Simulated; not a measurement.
**TiAl: a trial structure relaxed**

The task: take a trial cell of TiAl to zero force and stress.

Method: DFT PBE, scalar-relativistic, plane waves, PAW.

## Step 1: Starting point

The structure is orthorhombic, space group Cmmm (No. 65). Conventional cell: a = 4.537 Å, b = 4.588 Å, c = 6.808 Å, α = 90.00°, β = 90.00°, γ = 90.00°. Around Ti (site symmetry mm2) lie 1 Ti at 2.07 Å and 1 Al at 2.37 Å. Around Al (site symmetry mmm) lie 4 Al at 2.27 to 2.29 Å. Al (site symmetry mmm) is surrounded by 4 Al at 2.27 to 2.29 Å and 2 Ti at 2.37 Å.

As a file:

```cif
data_structure
_symmetry_space_group_name_H-M 'P 1'
_symmetry_Int_Tables_number 1
_cell_length_a 3.2263
_cell_length_b 3.2263
_cell_length_c 6.8076
_cell_angle_alpha 90.000
_cell_angle_beta 90.000
_cell_angle_gamma 90.644
_cell_volume 70.86
loop_
_atom_site_label
_atom_site_type_symbol
_atom_site_fract_x
_atom_site_fract_y
_atom_site_fract_z
_atom_site_occupancy
Ti1 Ti 0.00000 0.00000 0.34771 1
Ti2 Ti 0.00000 0.00000 0.65229 1
Al1 Al 0.50000 0.50000 0.00000 1
Al2 Al 0.00000 0.00000 0.00000 1
```

The cell is invented: random cell by space group and Wyckoff sites (Cmmm, No. 65). Its size is a rough estimate.

## Step 2: Probe: one point on a coarse mesh

input.yaml

```yaml
crystal:
  lattice:
    - [2.26848591, -2.29414538, 0.0]
    - [2.26848591, 2.29414538, 0.0]
    - [0.0, 0.0, 6.8075546]
  atoms:
    - { symbol: Ti, position: [0.0, 0.0, 0.34770575] }
    - { symbol: Ti, position: [0.0, 0.0, 0.65229425] }
    - { symbol: Al, position: [0.5, 0.5, 0.0] }
    - { symbol: Al, position: [0.0, 0.0, 0.0] }
basis:
  ecutwfc: 420
kpoints:
  mp_grid: { grid: [6, 6, 4] }
hamiltonian:
  xc: pbe
scf:
  occupations: { method: gaussian, width: 0.1 }
  lower_state_search: "off"
output:
  forces: true
  stress: true
  eigenvalues: true
```

Run with:

```console
$ dft run input.yaml --threads 1 --pin off --max-ram 2560MiB --backend cpu --events-out ev --progress --plain --runs-dir out
```

What it wrote (excerpt; [...] marks lines left out):

```text
[...]
SCF converged after 7 iterations
Free energy (F): -6069.213869 eV
[...]
E sigma→0 (E₀):  -6069.206925 eV
Entropy (-TS):   -0.013887 eV (-3.472 meV/atom)
Fermi energy:    9.913728 eV
[...]
--- Forces (eV/Å), atoms counted from 1 ---
  atom   1  Ti     0.00000000     0.00000000     0.33477696
  atom   2  Ti     0.00000000     0.00000000    -0.33477696
  atom   3  Al     0.00000000     0.00000000     0.00000000
  atom   4  Al     0.00000000     0.00000000     0.00000000
[...]
--- Stress (GPa, compression-positive) ---
       21.945220       0.000000       0.000000
        0.000000      19.353726       0.000000
        0.000000       0.000000      14.244873
  P = ⅓ Tr σ = 18.5146 GPa (185.146 kbar)
--- Band table (eV; the first three rows and the last of 39) ---
  k-point 0: bands = ["-46.9252", "-46.3349", "-24.0827", "-23.0940", "-23.0934", "-22.7383", "-22.7380", "-21.7356", "-0.6943", "5.3440", "6.3323", "8.9601", "9.5099", "9.5573", "9.5707", "10.4674", "10.6176", "11.9286", "12.1434"]
[...]
```

Run time: 5.1 s. Hardware: 1 thread of Intel Xeon at 2.70GHz, shared host; peak memory 0.37 GiB.

The probe gives pressure 18.5 GPa, largest force 0.33 eV/Å, gap on this mesh none (metal). A guess like this is first relaxed loosely on the coarse mesh.

## Step 3: A loose first relaxation

Edit input.yaml of step 2 so:

```diff
@@ -23 +23,6 @@
   eigenvalues: true
+relax:
+  adjacent_minimum: "off"
+  f_tol: 0.04
+  max_steps: 70
+  cell: { stress_tol: 0.4 }
```

Run with:

```console
$ dft run input.yaml --threads 1 --pin off --max-ram 2560MiB --backend cpu --events-out ev --progress --plain --runs-dir out
```

What it wrote:

```text
Warning: RAYON_NUM_THREADS=1 ignored (pool sized by the plan → 1); use --threads N
Engine: dft, x86_64-unknown-linux-gnu
Pseudopotentials: kind: paw
Pseudopotential: Ti, paw, valence charge 12, recommended cutoff 420 eV (normal), Ti.paw
Pseudopotential: Al, paw, valence charge 3, recommended cutoff 420 eV (normal), Al.paw
Functional definition: PBE
  parameter kappa = 0.804
  parameter beta = 0.06672455060314922
  exchange = pbe_x(kappa = kappa, mu = beta*pi^2/3)
  correlation = pbe_c(beta = beta)
Crystal: 4 atoms, lattice volume = 70.856 Å³
Basis set: ecut = 420 eV, 1407 PW (Γ), exchange–correlation on 48×48×96 points (8 copies of the dense FFT grid, shifted against one another)
Bands: 19, of which v1, the nominal top of the filled ones, is band 15 counted from 1 (14 counted from 0)
Symmetry: 8 space group operations
Space group: Cmmm (ITA 65), of the structure as read, at distance tolerance 4.1e-5 Å
k-points: 39 of 144
Non-local potential: Ti, projectors of the file, l = 0: 3, l = 1: 2, l = 2: 3, l = 3: 1
Non-local potential: Al, projectors of the file, l = 0: 2, l = 1: 2, l = 2: 1
PAW form: soft (Blöchl's): semilocal exchange-correlation on the pseudo side does not see the compensation charge
PAW one-centre angular grid: Ti, 590 points (default); XC on 64 Gauss nodes
PAW one-centre angular grid: Al, 110 points (default); XC on 64 Gauss nodes
Initial density: superposition of atomic densities (neutral atoms: chi_scale 0, normalization atom), corrected by the library's trained network
Initial wavefunctions: pseudopotential atomic-orbital guess
Functional: x = pbe(κ = 0.804, μ = 0.2195149727645171), c = pbe(β = 0.06672455060314922)
SCF iter   1: F=—  HF=-6069.371197 eV  |F-HF|=—  |Δ(HF+E_count)|=         —  Δρ=1.97e-2  dr2=1.34e0  ethr=1.77e-3  ⟨swp⟩=5.5  Hψ=3693  notcnv=0
preconditioner: auto → Kerker (q_TF=auto, 2.364 Å⁻¹)  [metal: Δε(μ)=0.031 eV  Ē_g=4.058 eV  σ=0.100 eV  W_gap=0.17  n_scr=16 (ndim 8)  ℏωp=16.5 eV  f_vac=0.000  D(μ)=2.58/eV (n_scr^D=16)]
SCF iter   2: F=—  HF=-6069.270236 eV  |F-HF|=—  |Δ(HF+E_count)|=   1.01e-1  Δρ=9.91e-3  dr2=4.38e-1  ethr=1.77e-3  ⟨swp⟩=2.0  Hψ=1172  notcnv=0
preconditioner: auto → none  [insulator: Δε(μ)=0.101 eV  Ē_g=3.980 eV  σ=0.100 eV  W_gap=0.52  n_scr=16 (ndim 8)  ℏωp=16.5 eV  f_vac=0.000  D(μ)=2.37/eV (n_scr^D=16)  ε∞_Penn≈18.2]
SCF iter   3: F=—  HF=-6069.221010 eV  |F-HF|=—  |Δ(HF+E_count)|=   4.92e-2  Δρ=3.77e-3  dr2=3.15e-2  ethr=1.46e-3  ⟨swp⟩=2.1  Hψ=1113  notcnv=0
SCF iter   4: F=—  HF=-6069.213944 eV  |F-HF|=—  |Δ(HF+E_count)|=   7.07e-3  Δρ=7.47e-4  dr2=8.35e-4  ethr=1.05e-4  ⟨swp⟩=2.0  Hψ=1340  notcnv=0
SCF iter   5: F=—  HF=-6069.213867 eV  |F-HF|=—  |Δ(HF+E_count)|=   7.66e-5  Δρ=2.66e-4  dr2=7.39e-5  ethr=2.78e-6  ⟨swp⟩=2.0  Hψ=1062  notcnv=0
SCF iter   6: F=—  HF=-6069.213869 eV  |F-HF|=—  |Δ(HF+E_count)|=   1.29e-6  Δρ=7.21e-5  dr2=5.64e-6  ethr=2.46e-7  ⟨swp⟩=2.7  Hψ=1156  notcnv=0
SCF iter   7: F=-6069.213869 eV  HF=-6069.213869 eV  |F-HF|=9.66e-9  |Δ(HF+E_count)|=   1.38e-7  Δρ=1.13e-5  dr2=8.11e-8  ethr=3.33e-10  ⟨swp⟩=3.6  Hψ=2958  notcnv=0
SCF 1 converged in 7 iterations: F = -6069.213869 eV  dr2 = 8.11e-8
relax step   1: F+E_penalty+E_count = -6069.21386891 eV  Δ(F+E_penalty+E_count) = +0.000e0 eV  max|allowed force component| = 3.348e-1 eV/Å  Δτ_max = 0.0000 Å  P = +18.515 GPa  Ω = 70.856 Å³  (7 SCF iters, dr2 threshold 1.00e-7 eV, accepted)
Crystal: 4 atoms, lattice volume = 79.773 Å³
Basis set: ecut = 420 eV, 1553 PW (Γ), exchange–correlation on 48×48×96 points (8 copies of the dense FFT grid, shifted against one another)
Initial density: handed on by an earlier stage of this run
Initial wavefunctions: those handed on with the density
iter 1 solved again at ethr=2.64e-4 eV; its pass at ethr=3.10e-3 eV (dr2=7.93e-2 eV) is discarded
SCF iter   1: F=—  HF=-6069.945955 eV  |F-HF|=—  |Δ(HF+E_count)|=         —  Δρ=6.23e-3  dr2=8.08e-2  ethr=2.64e-4  ⟨swp⟩=1.0  Hψ=4856  notcnv=0
preconditioner: auto → Kerker (q_TF=auto, 2.318 Å⁻¹)  [metal: Δε(μ)=0.029 eV  Ē_g=3.542 eV  σ=0.100 eV  W_gap=0.16  n_scr=16 (ndim 8)  ℏωp=15.6 eV  f_vac=0.000  D(μ)=3.52/eV (n_scr^D=38)]
SCF iter   2: F=—  HF=-6069.933675 eV  |F-HF|=—  |Δ(HF+E_count)|=   1.23e-2  Δρ=3.16e-3  dr2=2.28e-2  ethr=2.64e-4  ⟨swp⟩=1.2  Hψ=752  notcnv=0
SCF iter   3: F=—  HF=-6069.928935 eV  |F-HF|=—  |Δ(HF+E_count)|=   4.74e-3  Δρ=7.83e-4  dr2=1.29e-3  ethr=7.62e-5  ⟨swp⟩=1.9  Hψ=863  notcnv=0
SCF iter   4: F=—  HF=-6069.928662 eV  |F-HF|=—  |Δ(HF+E_count)|=   2.72e-4  Δρ=2.16e-4  dr2=7.91e-5  ethr=4.30e-6  ⟨swp⟩=2.1  Hψ=937  notcnv=0
SCF iter   5: F=—  HF=-6069.928579 eV  |F-HF|=—  |Δ(HF+E_count)|=   8.36e-5  Δρ=7.53e-5  dr2=7.25e-6  ethr=2.64e-7  ⟨swp⟩=2.1  Hψ=922  notcnv=0
SCF iter   6: F=—  HF=-6069.928579 eV  |F-HF|=—  |Δ(HF+E_count)|=   9.24e-9  Δρ=1.74e-5  dr2=4.19e-7  ethr=2.42e-8  ⟨swp⟩=2.3  Hψ=912  notcnv=0
SCF iter   7: F=-6069.928579 eV  HF=-6069.928579 eV  |F-HF|=2.78e-9  |Δ(HF+E_count)|=   2.57e-8  Δρ=3.46e-6  dr2=1.24e-8  ethr=1.33e-9  ⟨swp⟩=5.9  Hψ=3108  notcnv=0
SCF 2 converged in 7 iterations: F = -6069.928579 eV  dr2 = 1.24e-8
relax step   2: F+E_penalty+E_count = -6069.92857866 eV  Δ(F+E_penalty+E_count) = -7.147e-1 eV  max|allowed force component| = 3.839e-1 eV/Å  Δτ_max = 0.0146 Å  P = +6.741 GPa  Ω = 79.773 Å³  energy of the carried Pulay correction = -2.365e-3 eV  (7 SCF iters, dr2 threshold 4.00e-7 eV, accepted)
Crystal: 4 atoms, lattice volume = 86.367 Å³
Basis set: ecut = 420 eV, 1671 PW (Γ), exchange–correlation on 48×48×96 points (8 copies of the dense FFT grid, shifted against one another)
iter 1 solved again at ethr=2.75e-4 eV; its pass at ethr=3.10e-3 eV (dr2=8.25e-2 eV) is discarded
SCF iter   1: F=—  HF=-6070.130981 eV  |F-HF|=—  |Δ(HF+E_count)|=         —  Δρ=6.22e-3  dr2=8.42e-2  ethr=2.75e-4  ⟨swp⟩=1.0  Hψ=4916  notcnv=0
preconditioner: auto → Kerker (q_TF=auto, 2.287 Å⁻¹)  [metal: Δε(μ)=0.030 eV  Ē_g=3.393 eV  σ=0.100 eV  W_gap=0.16  n_scr=16 (ndim 8)  ℏωp=15.0 eV  f_vac=0.000  D(μ)=3.44/eV (n_scr^D=30)]
SCF iter   2: F=—  HF=-6070.122234 eV  |F-HF|=—  |Δ(HF+E_count)|=   8.75e-3  Δρ=2.65e-3  dr2=1.86e-2  ethr=2.75e-4  ⟨swp⟩=1.3  Hψ=751  notcnv=0
SCF iter   3: F=—  HF=-6070.119786 eV  |F-HF|=—  |Δ(HF+E_count)|=   2.45e-3  Δρ=5.60e-4  dr2=9.22e-4  ethr=6.19e-5  ⟨swp⟩=1.8  Hψ=813  notcnv=0
SCF iter   4: F=—  HF=-6070.119646 eV  |F-HF|=—  |Δ(HF+E_count)|=   1.39e-4  Δρ=1.77e-4  dr2=5.28e-5  ethr=3.07e-6  ⟨swp⟩=2.0  Hψ=938  notcnv=0
SCF iter   5: F=—  HF=-6070.119573 eV  |F-HF|=—  |Δ(HF+E_count)|=   7.38e-5  Δρ=5.00e-5  dr2=3.99e-6  ethr=1.76e-7  ⟨swp⟩=2.1  Hψ=958  notcnv=0
SCF iter   6: F=-6070.119573 eV  HF=-6070.119573 eV  |F-HF|=4.85e-8  |Δ(HF+E_count)|=   1.20e-7  Δρ=1.27e-5  dr2=2.22e-7  ethr=1.33e-9  ⟨swp⟩=7.2  Hψ=3678  notcnv=0
SCF 3 converged in 6 iterations: F = -6070.119573 eV  dr2 = 2.22e-7
relax step   3: F+E_penalty+E_count = -6070.11957268 eV  Δ(F+E_penalty+E_count) = -1.910e-1 eV  max|allowed force component| = 4.718e-1 eV/Å  Δτ_max = 0.0161 Å  P = +1.046 GPa  Ω = 86.367 Å³  energy of the carried Pulay correction = -3.942e-3 eV  (6 SCF iters, dr2 threshold 4.00e-7 eV, accepted)
[... 11 lines left out ...]
relax step   4: F+E_penalty+E_count = -6070.14834698 eV  Δ(F+E_penalty+E_count) = -2.877e-2 eV  max|allowed force component| = 4.857e-1 eV/Å  Δτ_max = 0.0145 Å  P = -0.493 GPa  Ω = 88.639 Å³  energy of the carried Pulay correction = -4.456e-3 eV  (6 SCF iters, dr2 threshold 4.00e-7 eV, accepted)
[... 14 lines left out ...]
relax step   5: F+E_penalty+E_count = -6070.05239654 eV  Δ(F+E_penalty+E_count) = +9.595e-2 eV  max|allowed force component| = 2.084e0 eV/Å  Δτ_max = 0.0791 Å  P = +1.360 GPa  Ω = 89.920 Å³  energy of the carried Pulay correction = -4.739e-3 eV  (8 SCF iters, dr2 threshold 4.00e-7 eV, rejected (line search))
[... 13 lines left out ...]
relax step   6: F+E_penalty+E_count = -6070.16597326 eV  Δ(F+E_penalty+E_count) = -1.763e-2 eV  max|allowed force component| = 3.100e-1 eV/Å  Δτ_max = 0.0148 Å  P = -0.432 GPa  Ω = 88.760 Å³  energy of the carried Pulay correction = -4.483e-3 eV  (9 SCF iters, accepted)
[... 10 lines left out ...]
relax step   7: F+E_penalty+E_count = -6070.17260459 eV  Δ(F+E_penalty+E_count) = -6.631e-3 eV  max|allowed force component| = 7.296e-3 eV/Å  Δτ_max = 0.0134 Å  P = -0.089 GPa  Ω = 88.709 Å³  energy of the carried Pulay correction = -4.472e-3 eV  (6 SCF iters, dr2 threshold 4.00e-7 eV, accepted)
[... 11 lines left out ...]
relax step   8: F+E_penalty+E_count = -6070.19130840 eV  Δ(F+E_penalty+E_count) = -1.870e-2 eV  max|allowed force component| = 2.501e-3 eV/Å  Δτ_max = 0.0000 Å  P = +0.275 GPa  Ω = 88.709 Å³  stress off target by 4.19e-1 GPa  SCF on the basis re-selected at this cell (its energy is not comparable with the rows above)  (6 SCF iters)
[... 13 lines left out ...]
relax step   9: F+E_penalty+E_count = -6070.19162855 eV  Δ(F+E_penalty+E_count) = -3.201e-4 eV  max|allowed force component| = 2.740e-3 eV/Å  Δτ_max = 0.0011 Å  P = +0.044 GPa  Ω = 89.086 Å³  energy of the carried Pulay correction = -8.233e-5 eV  (6 SCF iters, dr2 threshold 4.00e-7 eV, accepted)
iter 1 solved again at ethr=2.90e-7 eV; its pass at ethr=3.10e-3 eV (dr2=8.69e-5 eV) is discarded
SCF iter   1: F=—  HF=-6070.191791 eV  |F-HF|=—  |Δ(HF+E_count)|=         —  Δρ=4.48e-5  dr2=2.08e-7  ethr=2.90e-7  ⟨swp⟩=3.0  Hψ=5588  notcnv=0
SCF iter   2: F=—  HF=-6070.191715 eV  |F-HF|=—  |Δ(HF+E_count)|=   7.58e-5  Δρ=2.29e-5  dr2=6.46e-8  ethr=6.95e-10  ⟨swp⟩=2.7  Hψ=1377  notcnv=0
SCF iter   3: F=—  HF=-6070.191717 eV  |F-HF|=—  |Δ(HF+E_count)|=   1.98e-6  Δρ=1.38e-5  dr2=2.00e-8  ethr=2.15e-10  ⟨swp⟩=1.1  Hψ=744  notcnv=0
iter 4 did not close the SCF: its close was put off for the readings that it lacked (scf_convergence_deferred on its scf_iter line)
SCF iter   4: F=-6070.191718 eV  HF=-6070.191718 eV  |F-HF|=1.97e-9  |Δ(HF+E_count)|=   1.17e-6  Δρ=6.62e-7  dr2=2.90e-10  ethr=6.66e-11  ⟨swp⟩=1.7  Hψ=774  notcnv=0
iter 5 did not close the SCF: its close was put off for the readings that it lacked (scf_convergence_deferred on its scf_iter line)
SCF iter   5: F=-6070.191718 eV  HF=-6070.191718 eV  |F-HF|=4.00e-11  |Δ(HF+E_count)|=   2.12e-9  Δρ=1.55e-7  dr2=7.35e-11  ethr=1.00e-12  ⟨swp⟩=1.7  Hψ=792  notcnv=0
SCF iter   6: F=-6070.191718 eV  HF=-6070.191718 eV  |F-HF|=2.73e-12  |Δ(HF+E_count)|=  8.19e-12  Δρ=5.51e-8  dr2=4.58e-12  ethr=1.00e-12  ⟨swp⟩=2.0  Hψ=1872  notcnv=0
SCF 10 converged in 6 iterations: F = -6070.191718 eV  dr2 = 4.58e-12
relax step  10: F+E_penalty+E_count = -6070.19171828 eV  Δ(F+E_penalty+E_count) = -8.973e-5 eV  max|allowed force component| = 2.734e-3 eV/Å  Δτ_max = 0.0000 Å  P = +0.043 GPa  Ω = 89.086 Å³  stress off target by 5.37e-2 GPa  SCF on the basis re-selected at this cell (its energy is not comparable with the rows above)  (6 SCF iters)
basis re-selected at this cell: Δ(F+E_penalty+E_count) = -8.973e-5 eV, ΔP = -0.001 GPa vs the last step (what re-selecting the basis moved, of the pressure what is left beyond the Pulay correction that the steps carried, after the strain that the cell walked since its last selection, with what the two solves' SCF thresholds leave and, on support functions, any second-order correction that the steps lacked; it is no measure of the basis error at this ecutwfc). This SCF's stress stands 5.37e-2 GPa from its target on what of the cell is left free (relax.cell.stress_tol is 4.00e-1 GPa) and its largest allowed force component is 2.73e-3 eV/Å (relax.f_tol is 4.00e-2 eV/Å): within both
SCF converged after 6 iterations
Free energy (F): -6070.191718 eV
Harris-Foulkes:  -6070.191718 eV  (|F-HF|=2.73e-12)
Internal energy: -6070.178084 eV  (E = F + TS)
E sigma→0 (E₀):  -6070.184901 eV
Entropy (-TS):   -0.013634 eV (-3.409 meV/atom)
Fermi energy:    7.226112 eV
--- Per-component energies (eV) ---
  E_band       = -437.143575
  E_kinetic    = 592.791868
  E_local      = -2884.899820  (includes V_loc(G=0)·N_el)
  E_nonlocal   = 47.033998
  E_hartree    = 1231.243329
  E_xc         = -270.950893
  E_vxc        = -297.058268  (∫ρ·V_xc dr)
  E_paw        = -3035.564225  (= ΣΔE_a)
  E_vpaw       = -357.498183  (= ΣTr[D̂ρ^β])
  E_aug_tail   = 0.000243  (compensation charges beyond the density's cutoff)
  E_ewald      = -1749.832584
  E_smearing   = -0.013634  (= −TS)
  E_closure    = -0.000000  (closes the sum)
  Σ components = -6070.191718   (vs F -6070.191718, Δ=0.00e0)
--- Forces (eV/Å), atoms counted from 1 ---
  atom   1  Ti     0.00000000     0.00000000    -0.00273399
  atom   2  Ti     0.00000000     0.00000000     0.00273399
  atom   3  Al     0.00000000     0.00000000     0.00000000
  atom   4  Al     0.00000000     0.00000000     0.00000000
  max |Σ_I F_I| component: 0.00e0 eV/Å
--- Stress (GPa, compression-positive) ---
        0.053683       0.000000       0.000000
        0.000000       0.027455       0.000000
        0.000000       0.000000       0.047955
  P = ⅓ Tr σ = 0.0430 GPa (0.430 kbar)
--- Band table (eV; the first three rows and the last of 39) ---
  k-point 0: bands = ["-49.6577", "-48.8259", "-26.9256", "-25.8458", "-25.8457", "-25.3508", "-25.3508", "-23.9135", "-1.8512", "3.6882", "4.2598", "6.6172", "6.6182", "6.6567", "7.0548", "8.3737", "8.7349", "8.7373", "8.7697"]
  k-point 1: bands = ["-49.6577", "-48.8260", "-26.9249", "-25.8458", "-25.8457", "-25.3508", "-25.3508", "-23.9145", "-1.8124", "3.0568", "4.9920", "6.6923", "6.7398", "6.7405", "7.3177", "8.2615", "8.2720", "8.2744", "8.5079"]
  k-point 2: bands = ["-49.6577", "-48.8260", "-26.9243", "-25.8458", "-25.8457", "-25.3508", "-25.3508", "-23.9155", "-1.7720", "2.7206", "5.4470", "6.7313", "6.9200", "6.9203", "7.4859", "7.8643", "7.8671", "8.1533", "8.6154"]
  k-point 38: bands = ["-49.6513", "-48.8207", "-26.9143", "-25.8915", "-25.8915", "-25.3856", "-25.3856", "-23.9091", "3.5859", "3.5871", "3.7347", "4.0786", "6.0546", "6.0550", "6.0790", "6.0819", "8.6618", "8.6645", "8.7980"]
--- Relaxed structure (8 steps of the walk, 7 accepted, 2 SCFs on fresh bases) ---
  F+E_penalty+E_count = -6070.19171828 eV   max|allowed force component| = 2.734e-3 eV/Å   (the final SCF, on the basis selected at the relaxed cell)
  cell:  # Å, volume = 89.0858 Å³
    - [2.5158730040188875, -2.5165618595249937, 0.0]
    - [2.5158730040188875, 2.5165618595249937, 0.0]
    - [0.0, 0.0, 7.035295326162543]
  atoms:
    - { symbol: Ti, position: [-8.705500442722358e-36, -8.705500442722358e-36, 0.3586515662796441] }
    - { symbol: Ti, position: [-1.6333177021107662e-35, -1.6333177021107662e-35, 0.6413484337203559] }
    - { symbol: Al, position: [0.5, 0.5, 0.0] }
    - { symbol: Al, position: [4.1454764012963605e-37, 4.1454764012963605e-37, 0.0] }
```

Wall time 60 s (1 thread of Intel Xeon at 2.70GHz, shared host); peak memory 0.4 GiB.

Step by step:

| step | E - E(step 1) (eV/cell) | largest force component (eV/Å) | pressure (GPa) | volume (Å³) |
| --- | --- | --- | --- | --- |
| 1 | 0.0000 | 0.3348 | 18.51 | 70.86 |
| 2 | -0.7147 | 0.3839 | 6.74 | 79.77 |
| 3 | -0.9057 | 0.4718 | 1.05 | 86.37 |
| 4 | -0.9345 | 0.4857 | -0.49 | 88.64 |
| 5 | -0.8385 | 2.0841 | 1.36 | 89.92 |
| 6 | -0.9521 | 0.3100 | -0.43 | 88.76 |
| 7 | -0.9587 | 0.0073 | -0.09 | 88.71 |
| 8 | -0.9774 | 0.0025 | 0.27 | 88.71 |
| 9 | -0.9778 | 0.0027 | 0.04 | 89.09 |
| 10 | -0.9778 | 0.0027 | 0.04 | 89.09 |

Step 1 is the start. Steps 8, 10 each repeat the geometry before them on a plane-wave basis chosen anew, so the energy can jump there without any move. Step 5 was tried and not accepted.

Lengths and angles in the start's conventional setting:

|  | before | after | change |
| --- | --- | --- | --- |
| a (Å) | 4.537 | 5.032 | +10.9 % |
| b (Å) | 4.588 | 5.033 | +9.7 % |
| c (Å) | 6.808 | 7.035 | +3.3 % |
| volume (Å³/atom) | 17.71 | 22.27 | +25.7 % |
| shortest distance (Å) | 2.074 | 1.989 | -4.1 % |
| space group (0.01 Å) | Cmmm | P4/mmm | changed |

The run keeps the 8 symmetry operations of the start, so it could not have lowered the symmetry.

## Step 4: Spin check on a coarse mesh

input.yaml

```yaml
crystal:
  lattice:
    - [3.5584688512, 0.0, 0.0]
    - [0.0, 3.5584688512, 0.0]
    - [0.0, 0.0, 7.0352953262]
  atoms:
    - { symbol: Ti, position: [0.0, 0.0, 0.3586515663], spin: 1.0 }
    - { symbol: Ti, position: [0.0, 0.0, 0.6413484337], spin: 1.0 }
    - { symbol: Al, position: [0.5, 0.5, 0.0] }
    - { symbol: Al, position: [0.0, 0.0, 0.0] }
basis:
  ecutwfc: 420
kpoints:
  mp_grid: { grid: [6, 6, 4] }
hamiltonian:
  xc: pbe
scf:
  occupations: { method: gaussian, width: 0.1 }
  lower_state_search: "off"
output:
  forces: true
  stress: true
  eigenvalues: true
  populations: true
magnetization:
  spin_polarized: true
```

Run with:

```console
$ dft run input.yaml --threads 1 --pin off --max-ram 2560MiB --backend cpu --events-out ev --progress --plain --runs-dir out
```

What it wrote (excerpt; [...] marks lines left out):

```text
[...]
SCF converged after 16 iterations
Magnetization: -0.0000 μB (15.0000 up, 15.0000 down)
Absolute magnetization: 0.0000 μB (∫|ρ↑−ρ↓|, with the PAW one-centre terms)
Spin contamination: 0.0000 ħ² per cell (⟨S²⟩ above its minimum at these occupations)
Per-site moments (μB) at R_I (Å): [(-1.5217858130832098e-6, 0.8204030793546233), (-1.5217858131332424e-6, 0.8204030793546233), (1.3788664989622697e-6, 1.0379397003214073), (-3.6309020734886006e-7, 1.0379397003214073)]
Free energy (F): -6070.191718 eV
[...]
E sigma→0 (E₀):  -6070.184901 eV
Entropy (-TS):   -0.013634 eV (-3.409 meV/atom)
Fermi energy:    7.226111 eV
[...]
--- Forces (eV/Å), atoms counted from 1 ---
  atom   1  Ti     0.00000000     0.00000000    -0.00273505
  atom   2  Ti     0.00000000     0.00000000     0.00273505
  atom   3  Al     0.00000000     0.00000000     0.00000000
  atom   4  Al    -0.00000000    -0.00000000     0.00000000
[...]
--- Stress (GPa, compression-positive) ---
        0.040515       0.000000       0.000000
        0.000000       0.040515       0.000000
        0.000000       0.000000       0.047930
  P = ⅓ Tr σ = 0.0430 GPa (0.430 kbar)
--- Band table (eV; the first three rows and the last of 60) ---
  k-point 0 ↑: bands = ["-49.6577", "-48.8259", "-26.9256", "-25.8458", "-25.8458", "-25.3508", "-25.3508", "-23.9135", "-1.8512", "3.6882", "4.2598", "6.6177", "6.6177", "6.6567", "7.0548", "8.3737", "8.7361", "8.7361", "8.7697", "8.7740"]
[...]
--- Löwdin populations: 4 sites ---
  site symbol       q [e]    m [muB]
     0     Ti     11.5725    -0.0000
     1     Ti     11.5725    -0.0000
     2     Al      3.2088     0.0000
     3     Al      3.3642    -0.0000
  spilling = 0.009397 (of n_electrons = 30.000000)
```

Wall time 14 s (1 thread of Intel Xeon at 2.70GHz, shared host); peak memory 0.41 GiB.

Per atom:

```tsv
atom	Löwdin electrons
Ti1	11.57
Ti2	11.57
Al3	3.21
Al4	3.36
```

The Löwdin counts miss 0.28 of the 30 electrons, which the atomic orbitals do not span, so they are no charges.

The same cell is solved with trial moments on Ti. The largest site moment that stays is 0.00 μB and the cell's total 0.00 μB. The workflow keeps spin only above 0.25 μB on a site, so the next run goes without spin.

(Continued in part 2 of 2.)
